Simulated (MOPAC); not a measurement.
# SnS at PM7: moving one setting at a time

Which settings matter? One reference run, then one change at a time; some changes are unwise on purpose.

Program: MOPAC 23.2.5. Level of theory: PM7, atoms fixed, no spin polarisation. These are calculated values, not measurements.

**1. Starting point**

The structure is cubic, space group Fm-3m (No. 225). Conventional cell: a = 5.807 Å, b = 5.807 Å, c = 5.807 Å, α = 90.00°, β = 90.00°, γ = 90.00°. Sn (site symmetry m-3m) is surrounded by 6 S at 2.90 Å. Around S (site symmetry m-3m) lie 6 Sn at 2.90 Å.

Structure file:

```
CELL_PARAMETERS angstrom
0.00000 2.90357 2.90357
2.90357 0.00000 2.90357
2.90357 2.90357 0.00000
ATOMIC_POSITIONS crystal
Sn 0.00000 0.00000 0.00000
S 0.50000 0.50000 0.50000
```

The structure type (rocksalt) is imposed and need not be the compound's stable one.

**2. The reference run**

The gap of PM6 and PM7 is a difference of Hartree-Fock-like orbital energies, with no screening; it often comes out too large, and it hangs on the parameters.

Input file run.mop:

```
PM7 1SCF GRADIENTS AUX(PRECISION=6) THREADS=1
crystal as a cluster of 2x2x2 conventional cells

Sn 5.807130 1 0.000000 1 0.000000 1
S 8.710696 1 2.903565 1 2.903565 1
Sn 8.710696 1 2.903565 1 0.000000 1
S 0.000000 1 5.807130 1 2.903565 1
Sn 8.710696 1 0.000000 1 2.903565 1
S 0.000000 1 2.903565 1 5.807130 1
Sn 0.000000 1 0.000000 1 0.000000 1
S 2.903565 1 2.903565 1 2.903565 1
Sn 2.903565 1 2.903565 1 0.000000 1
S 5.807130 1 5.807130 1 2.903565 1
Sn 5.807130 1 5.807130 1 0.000000 1
S 8.710696 1 8.710696 1 2.903565 1
Sn 8.710696 1 8.710696 1 0.000000 1
S 0.000000 1 0.000000 1 2.903565 1
Sn 2.903565 1 0.000000 1 2.903565 1
S 5.807130 1 2.903565 1 5.807130 1
Sn 5.807130 1 2.903565 1 2.903565 1
S 8.710696 1 5.807130 1 5.807130 1
Sn 8.710696 1 5.807130 1 2.903565 1
S 0.000000 1 8.710696 1 5.807130 1
Sn 5.807130 1 0.000000 1 5.807130 1
S 8.710696 1 2.903565 1 8.710696 1
Sn 8.710696 1 2.903565 1 5.807130 1
S 0.000000 1 5.807130 1 8.710696 1
Sn 8.710696 1 0.000000 1 8.710696 1
S 0.000000 1 2.903565 1 0.000000 1
Sn 0.000000 1 5.807130 1 0.000000 1
S 2.903565 1 8.710696 1 2.903565 1
Sn 2.903565 1 8.710696 1 0.000000 1
S 5.807130 1 0.000000 1 2.903565 1
Sn 0.000000 1 2.903565 1 2.903565 1
S 2.903565 1 5.807130 1 5.807130 1
Sn 2.903565 1 5.807130 1 2.903565 1
S 5.807130 1 8.710696 1 5.807130 1
Sn 5.807130 1 8.710696 1 2.903565 1
S 8.710696 1 0.000000 1 5.807130 1
Sn 0.000000 1 0.000000 1 5.807130 1
S 2.903565 1 2.903565 1 8.710696 1
Sn 2.903565 1 2.903565 1 5.807130 1
S 5.807130 1 5.807130 1 8.710696 1
Sn 5.807130 1 5.807130 1 5.807130 1
S 8.710696 1 8.710696 1 8.710696 1
Sn 8.710696 1 8.710696 1 5.807130 1
S 0.000000 1 0.000000 1 8.710696 1
Sn 2.903565 1 0.000000 1 8.710696 1
S 5.807130 1 2.903565 1 0.000000 1
Sn 5.807130 1 2.903565 1 8.710696 1
S 8.710696 1 5.807130 1 0.000000 1
Sn 8.710696 1 5.807130 1 8.710696 1
S 0.000000 1 8.710696 1 0.000000 1
Sn 0.000000 1 8.710696 1 2.903565 1
S 2.903565 1 0.000000 1 5.807130 1
Sn 0.000000 1 5.807130 1 5.807130 1
S 2.903565 1 8.710696 1 8.710696 1
Sn 2.903565 1 8.710696 1 5.807130 1
S 5.807130 1 0.000000 1 8.710696 1
Sn 0.000000 1 2.903565 1 8.710696 1
S 2.903565 1 5.807130 1 0.000000 1
Sn 2.903565 1 5.807130 1 8.710696 1
S 5.807130 1 8.710696 1 0.000000 1
Sn 5.807130 1 8.710696 1 8.710696 1
S 8.710696 1 0.000000 1 0.000000 1
Sn 0.000000 1 8.710696 1 8.710696 1
S 2.903565 1 0.000000 1 0.000000 1
Tv 11.614261 1 0.000000 1 0.000000 1
Tv 0.000000 1 11.614261 1 0.000000 1
Tv 0.000000 1 0.000000 1 11.614261 1
```

Started as:

```bash
> mopac run.mop
```

Output, shortened:

```text
[...]
           Empirical Formula: Sn32 S32  =    64 atoms
[...]
     SCF FIELD WAS ACHIEVED
[...]
                                                       MOPAC v23.2.5 Linux
          FINAL HEAT OF FORMATION =       -634.75681 KCAL/MOL =   -2655.82250 KJ/MOL
          H.o.F. per unit cell    =        -19.83615 KCAL, for 32 unit cells, unit cell = Sn1 S1
          GRADIENT NORM           =        630.83043          =       78.85380 PER ATOM
          IONIZATION POTENTIAL    =          6.256951 EV
          HOMO LUMO ENERGIES (EV) =         -6.257 -2.213
          NO. OF FILLED LEVELS    =        160
          MOLECULAR WEIGHT        =       4824.0000         POINT GROUP:  Td
          VOLUME OF UNIT CELL     =       1566.660 CUBIC ANGSTROMS
          DENSITY                 =          5.113 GRAMS/CC
                              A   =         11.614 ANGSTROMS
                              B   =         11.614 ANGSTROMS
                              C   =         11.614 ANGSTROMS
[...]
                             CARTESIAN COORDINATES
   1   Sn        5.807130000     0.000000000     0.000000000
   2    S        8.710696000     2.903565000     2.903565000
   3   Sn        8.710696000     2.903565000     0.000000000
   4    S        0.000000000     5.807130000     2.903565000
   5   Sn        8.710696000     0.000000000     2.903565000
   6    S        0.000000000     2.903565000     5.807130000
   7   Sn        0.000000000     0.000000000     0.000000000
   8    S        2.903565000     2.903565000     2.903565000
   9   Sn        2.903565000     2.903565000     0.000000000
  10    S        5.807130000     5.807130000     2.903565000
  11   Sn        5.807130000     5.807130000     0.000000000
  12    S        8.710696000     8.710696000     2.903565000
  13   Sn        8.710696000     8.710696000     0.000000000
[...]
              NET ATOMIC CHARGES AND DIPOLE CONTRIBUTIONS
  ATOM NO.   TYPE          CHARGE      No. of ELECS.   s-Pop       p-Pop       d-Pop
    1         Sn           0.925695        3.0743     1.99460     1.07971
    2          S          -0.926633        6.9266     1.89073     5.02666     0.00925
    3         Sn           0.925695        3.0743     1.99460     1.07971
    4          S          -0.926633        6.9266     1.89073     5.02666     0.00925
    5         Sn           0.925695        3.0743     1.99460     1.07971
    6          S          -0.926633        6.9266     1.89073     5.02666     0.00925
    7         Sn           0.925214        3.0748     1.99463     1.08016
    8          S          -0.928006        6.9280     1.89071     5.02809     0.00921
    9         Sn           0.925214        3.0748     1.99463     1.08016
   10          S          -0.925250        6.9252     1.89075     5.02521     0.00929
   11         Sn           0.926180        3.0738     1.99456     1.07926
   12          S          -0.925250        6.9252     1.89075     5.02521     0.00929
[...]
 * JOB ENDED NORMALLY *
[...]
```

Run time: 9.4 s. Hardware: 1 thread of Arm Neoverse V1, shared host; peak memory 0.051 GiB.

Gap 4.04 eV. The 64 atoms of the cluster fold only a few k-points onto the zone centre, so gap and energy may not be converged in the cluster's size.

**3. Change: CUTOFP = 10**

Edit run.mop of step 2 so:

```diff
@@ -1,2 +1,2 @@
-PM7 1SCF GRADIENTS AUX(PRECISION=6) THREADS=1
+PM7 1SCF CUTOFP=10 GRADIENTS AUX(PRECISION=6) THREADS=1
 crystal as a cluster of 2x2x2 conventional cells
```

Started as:

```bash
> mopac run.mop
```

Output, shortened:

```text
[...]
           Empirical Formula: Sn32 S32  =    64 atoms
[...]
     SCF FIELD WAS ACHIEVED
[...]
                                                       MOPAC v23.2.5 Linux
          FINAL HEAT OF FORMATION =       -661.71383 KCAL/MOL =   -2768.61065 KJ/MOL
          H.o.F. per unit cell    =        -20.67856 KCAL, for 32 unit cells, unit cell = Sn1 S1
          GRADIENT NORM           =        689.97504          =       86.24688 PER ATOM
          IONIZATION POTENTIAL    =          6.278588 EV
          HOMO LUMO ENERGIES (EV) =         -6.279 -2.209
          NO. OF FILLED LEVELS    =        160
          MOLECULAR WEIGHT        =       4824.0000         POINT GROUP:  Td
          VOLUME OF UNIT CELL     =       1566.660 CUBIC ANGSTROMS
          DENSITY                 =          5.113 GRAMS/CC
                              A   =         11.614 ANGSTROMS
                              B   =         11.614 ANGSTROMS
                              C   =         11.614 ANGSTROMS
[...]
              NET ATOMIC CHARGES AND DIPOLE CONTRIBUTIONS
  ATOM NO.   TYPE          CHARGE      No. of ELECS.   s-Pop       p-Pop       d-Pop
    1         Sn           0.932611        3.0674     1.99451     1.07288
    2          S          -0.933295        6.9333     1.89119     5.03283     0.00927
    3         Sn           0.932611        3.0674     1.99451     1.07288
    4          S          -0.933295        6.9333     1.89119     5.03283     0.00927
    5         Sn           0.932611        3.0674     1.99451     1.07288
    6          S          -0.933295        6.9333     1.89119     5.03283     0.00927
    7         Sn           0.932260        3.0677     1.99454     1.07320
    8          S          -0.934298        6.9343     1.89114     5.03392     0.00923
    9         Sn           0.932260        3.0677     1.99454     1.07320
   10          S          -0.932285        6.9323     1.89123     5.03174     0.00932
   11         Sn           0.932964        3.0670     1.99448     1.07256
   12          S          -0.932285        6.9323     1.89123     5.03174     0.00932
[...]
 * JOB ENDED NORMALLY *
[...]
```

It took 5.9 s on 1 thread of Arm Neoverse V1, shared host; peak memory 0.049 GiB.

Against the reference run the gap moves by +0.03 eV and the energy by -18.3 meV/atom.

**4. Change: method = PM3**

Edit run.mop of step 3 so:

```diff
@@ -1,2 +1,2 @@
-PM7 1SCF CUTOFP=10 GRADIENTS AUX(PRECISION=6) THREADS=1
+PM3 1SCF GRADIENTS AUX(PRECISION=6) THREADS=1
 crystal as a cluster of 2x2x2 conventional cells
```

Started as:

```bash
> mopac run.mop
```

Output, shortened:

```text
[...]
           Empirical Formula: Sn32 S32  =    64 atoms
[...]
     SCF FIELD WAS ACHIEVED
[...]
                                                       MOPAC v23.2.5 Linux
          FINAL HEAT OF FORMATION =      -1322.26793 KCAL/MOL =   -5532.36900 KJ/MOL
          H.o.F. per unit cell    =        -41.32087 KCAL, for 32 unit cells, unit cell = Sn1 S1
          GRADIENT NORM           =        362.38018          =       45.29752 PER ATOM
          IONIZATION POTENTIAL    =          7.486042 EV
          HOMO LUMO ENERGIES (EV) =         -7.486 -2.799
          NO. OF FILLED LEVELS    =        160
          MOLECULAR WEIGHT        =       4824.0000         POINT GROUP:  Td
          VOLUME OF UNIT CELL     =       1566.660 CUBIC ANGSTROMS
          DENSITY                 =          5.113 GRAMS/CC
                              A   =         11.614 ANGSTROMS
                              B   =         11.614 ANGSTROMS
                              C   =         11.614 ANGSTROMS
[...]
              NET ATOMIC CHARGES AND DIPOLE CONTRIBUTIONS
  ATOM NO.   TYPE          CHARGE      No. of ELECS.   s-Pop       p-Pop
    1         Sn           1.043678        2.9563     1.99648     0.95984
    2          S          -1.046077        7.0461     1.90887     5.13721
    3         Sn           1.043678        2.9563     1.99648     0.95984
    4          S          -1.046077        7.0461     1.90887     5.13721
    5         Sn           1.043678        2.9563     1.99648     0.95984
    6          S          -1.046077        7.0461     1.90887     5.13721
    7         Sn           1.040658        2.9593     1.99649     0.96285
    8          S          -1.047880        7.0479     1.90886     5.13902
    9         Sn           1.040658        2.9593     1.99649     0.96285
   10          S          -1.044283        7.0443     1.90887     5.13541
   11         Sn           1.046691        2.9533     1.99647     0.95684
   12          S          -1.044283        7.0443     1.90887     5.13541
[...]
 * JOB ENDED NORMALLY *
[...]
```

Run time: 3.2 s. Hardware: 1 thread of Arm Neoverse V1, shared host; peak memory 0.023 GiB.

Totals of another method or basis aren't compared here.

**5. Change: CUTOFP = 40**

Edit run.mop of step 4 so:

```diff
@@ -1,2 +1,2 @@
-PM3 1SCF GRADIENTS AUX(PRECISION=6) THREADS=1
+PM7 1SCF CUTOFP=40 GRADIENTS AUX(PRECISION=6) THREADS=1
 crystal as a cluster of 2x2x2 conventional cells
```

Started as:

```bash
> mopac run.mop
```

Output, shortened:

```text
[...]
           Empirical Formula: Sn32 S32  =    64 atoms
[...]
     SCF FIELD WAS ACHIEVED
[...]
                                                       MOPAC v23.2.5 Linux
          FINAL HEAT OF FORMATION =       -635.14007 KCAL/MOL =   -2657.42605 KJ/MOL
          H.o.F. per unit cell    =        -19.84813 KCAL, for 32 unit cells, unit cell = Sn1 S1
          GRADIENT NORM           =        618.66751          =       77.33344 PER ATOM
          IONIZATION POTENTIAL    =          6.257232 EV
          HOMO LUMO ENERGIES (EV) =         -6.257 -2.213
          NO. OF FILLED LEVELS    =        160
          MOLECULAR WEIGHT        =       4824.0000         POINT GROUP:  Td
          VOLUME OF UNIT CELL     =       1566.660 CUBIC ANGSTROMS
          DENSITY                 =          5.113 GRAMS/CC
                              A   =         11.614 ANGSTROMS
                              B   =         11.614 ANGSTROMS
                              C   =         11.614 ANGSTROMS
[...]
              NET ATOMIC CHARGES AND DIPOLE CONTRIBUTIONS
  ATOM NO.   TYPE          CHARGE      No. of ELECS.   s-Pop       p-Pop       d-Pop
    1         Sn           0.925794        3.0742     1.99460     1.07961
    2          S          -0.926734        6.9267     1.89074     5.02675     0.00925
    3         Sn           0.925794        3.0742     1.99460     1.07961
    4          S          -0.926734        6.9267     1.89074     5.02675     0.00925
    5         Sn           0.925794        3.0742     1.99460     1.07961
    6          S          -0.926734        6.9267     1.89074     5.02675     0.00925
    7         Sn           0.925312        3.0747     1.99463     1.08006
    8          S          -0.928111        6.9281     1.89071     5.02819     0.00921
    9         Sn           0.925312        3.0747     1.99463     1.08006
   10          S          -0.925346        6.9253     1.89076     5.02530     0.00929
   11         Sn           0.926279        3.0737     1.99456     1.07916
   12          S          -0.925346        6.9253     1.89076     5.02530     0.00929
[...]
 * JOB ENDED NORMALLY *
[...]
```

Wall time 11 s (1 thread of Arm Neoverse V1, shared host); peak memory 0.055 GiB.

Against the reference run the gap moves by 0.00 eV and the energy by -0.3 meV/atom.

**6. Change: method = AM1**

Edit run.mop of step 5 so:

```diff
@@ -1,2 +1,2 @@
-PM7 1SCF CUTOFP=40 GRADIENTS AUX(PRECISION=6) THREADS=1
+AM1 1SCF GRADIENTS AUX(PRECISION=6) THREADS=1
 crystal as a cluster of 2x2x2 conventional cells
```

Started as:

```bash
> mopac run.mop
```

Output, shortened:

```text
[...]
           Empirical Formula: Sn32 S32  =    64 atoms
[...]
     SCF FIELD WAS ACHIEVED
[...]
                                                       MOPAC v23.2.5 Linux
          FINAL HEAT OF FORMATION =       -786.57081 KCAL/MOL =   -3291.01227 KJ/MOL
          H.o.F. per unit cell    =        -24.58034 KCAL, for 32 unit cells, unit cell = Sn1 S1
          GRADIENT NORM           =         49.17986          =       6.14748 PER ATOM
          IONIZATION POTENTIAL    =          3.061864 EV
          HOMO LUMO ENERGIES (EV) =         -3.062 -0.879
          NO. OF FILLED LEVELS    =        160
          MOLECULAR WEIGHT        =       4824.0000         POINT GROUP:  Td
          VOLUME OF UNIT CELL     =       1566.660 CUBIC ANGSTROMS
          DENSITY                 =          5.113 GRAMS/CC
                              A   =         11.614 ANGSTROMS
                              B   =         11.614 ANGSTROMS
                              C   =         11.614 ANGSTROMS
[...]
              NET ATOMIC CHARGES AND DIPOLE CONTRIBUTIONS
  ATOM NO.   TYPE          CHARGE      No. of ELECS.   s-Pop       p-Pop
    1         Sn           1.010609        2.9894     1.99787     0.99152
    2          S          -1.018369        7.0184     1.87570     5.14267
    3         Sn           1.010609        2.9894     1.99787     0.99152
    4          S          -1.018369        7.0184     1.87570     5.14267
    5         Sn           1.010609        2.9894     1.99787     0.99152
    6          S          -1.018369        7.0184     1.87570     5.14267
    7         Sn           0.996421        3.0036     1.99789     1.00569
    8          S          -1.019443        7.0194     1.87505     5.14439
    9         Sn           0.996421        3.0036     1.99789     1.00569
   10          S          -1.017147        7.0171     1.87638     5.14076
   11         Sn           1.024823        2.9752     1.99785     0.97733
   12          S          -1.017147        7.0171     1.87638     5.14076
[...]
 * JOB ENDED NORMALLY *
[...]
```

Run time: 5.3 s. Hardware: 1 thread of Arm Neoverse V1, shared host; peak memory 0.022 GiB.

Totals of another method or basis aren't compared here.

**7. Change: method = PM8**

Edit run.mop of step 6 so:

```diff
@@ -1,2 +1,2 @@
-AM1 1SCF GRADIENTS AUX(PRECISION=6) THREADS=1
+PM8 1SCF GRADIENTS AUX(PRECISION=6) THREADS=1
 crystal as a cluster of 2x2x2 conventional cells
```

Started as:

```bash
> mopac run.mop
```

Output:

```text
[... start of the log left out ...]
    56         S          5.8071      0.0000      8.7107
    57        Sn          0.0000      2.9036      8.7107
    58         S          2.9036      5.8071      0.0000
    59        Sn          2.9036      5.8071      8.7107
    60         S          5.8071      8.7107      0.0000
    61        Sn          5.8071      8.7107      8.7107
    62         S          8.7107      0.0000      0.0000
    63        Sn          0.0000      8.7107      8.7107
    64         S          2.9036      0.0000      0.0000

 DATA ARE NOT AVAILABLE FOR ELEMENT NO. 16
 DATA ARE NOT AVAILABLE FOR ELEMENT NO. 50

          SOME ELEMENTS HAVE BEEN SPECIFIED FOR WHICH
          NO PARAMETERS ARE AVAILABLE.  CALCULATION STOPPED.

          Parameters for some elements are missing

           Empirical Formula: Sn32 S32  =    64 atoms

 ******************************************************************************
 *                                                                            *
 *     Error and normal termination messages reported in this calculation     *
 *                                                                            *
 * Parameters for some elements are missing                                   *
 * JOB ENDED NORMALLY                                                         *
 *                                                                            *
 ******************************************************************************

 TOTAL JOB TIME:             0.00 SECONDS

 == MOPAC DONE ==
```

It took 0.05 s on 1 thread of Arm Neoverse V1, shared host; peak memory 0.014 GiB.

The program refused the job: «Parameters for some elements are missing».

**8. Change: cluster = 1x1x1**

Input file run.mop:

```
PM7 1SCF GRADIENTS AUX(PRECISION=6) THREADS=1
crystal as a cluster of 1x1x1 conventional cells

Sn 0.000000 1 0.000000 1 0.000000 1
S 2.903565 1 2.903565 1 2.903565 1
Sn 2.903565 1 2.903565 1 0.000000 1
S 0.000000 1 0.000000 1 2.903565 1
Sn 2.903565 1 0.000000 1 2.903565 1
S 0.000000 1 2.903565 1 0.000000 1
Sn 0.000000 1 2.903565 1 2.903565 1
S 2.903565 1 0.000000 1 0.000000 1
Tv 5.807130 1 0.000000 1 0.000000 1
Tv 0.000000 1 5.807130 1 0.000000 1
Tv 0.000000 1 0.000000 1 5.807130 1
```

Started as:

```bash
> mopac run.mop
```

Output:

```text
[... start of the log left out ...]

     1        Sn          0.0000      0.0000      0.0000
     2         S          2.9036      2.9036      2.9036
     3        Sn          2.9036      2.9036      0.0000
     4         S          0.0000      0.0000      2.9036
     5        Sn          2.9036      0.0000      2.9036
     6         S          0.0000      2.9036      0.0000
     7        Sn          0.0000      2.9036      2.9036
     8         S          2.9036      0.0000      0.0000

 General Reference for PM7:
 "Optimization of Parameters for Semiempirical Methods VI: More Modifications to the
 NDDO Approximations and Re-optimization of Parameters", J. J. P. Stewart, J. Mol. Mod., 1:32, 19 (2013)

           Empirical Formula: Sn4 S4  =     8 atoms

          Excessive size of lattice vector summation
          To avoid this problem, pack atoms more tightly in the central unit cell (try MAKPOL)
          To over-ride this safety check, add keyword 'GEO-OK'

 ******************************************************************************
 *                                                                            *
 *     Error and normal termination messages reported in this calculation     *
 *                                                                            *
 * Excessive size of lattice vector summation                                 *
 * JOB ENDED NORMALLY                                                         *
 *                                                                            *
 ******************************************************************************

 TOTAL JOB TIME:             0.00 SECONDS

 == MOPAC DONE ==
```

Run time: 0.05 s. Hardware: 1 thread of Arm Neoverse V1, shared host; peak memory 0.014 GiB.

The program refused the job: «Excessive size of lattice vector summation».

**9. Results**

| change | ends | gap (eV) | energy (meV/atom) | pressure (GPa) | time |
| --- | --- | --- | --- | --- | --- |
| none | converged | 4.04 | 0 | – | 9.4 s |
| CUTOFP = 10 | converged | +0.03 | -18.3 | – | 5.9 s |
| method = PM3 | converged | +0.64 | – | – | 3.2 s |
| CUTOFP = 40 | converged | 0.00 | -0.3 | – | 11 s |
| method = AM1 | converged | -1.86 | – | – | 5.3 s |
| method = PM8 | refused | – | – | – | 0.05 s |
| cluster = 1x1x1 | refused | – | – | – | 0.05 s |

The first row holds values, the others changes from it. Keys are the program's: temperature in eV (tblite) or K (CP2K), cutoffs in Ry, CUTOFP in Å. Among the numerical settings, CUTOFP = 10 moves the energy most (-18.3 meV/atom). 2 of the 6 changes gave no result. The changed runs test settings; they are no properties of the crystal.
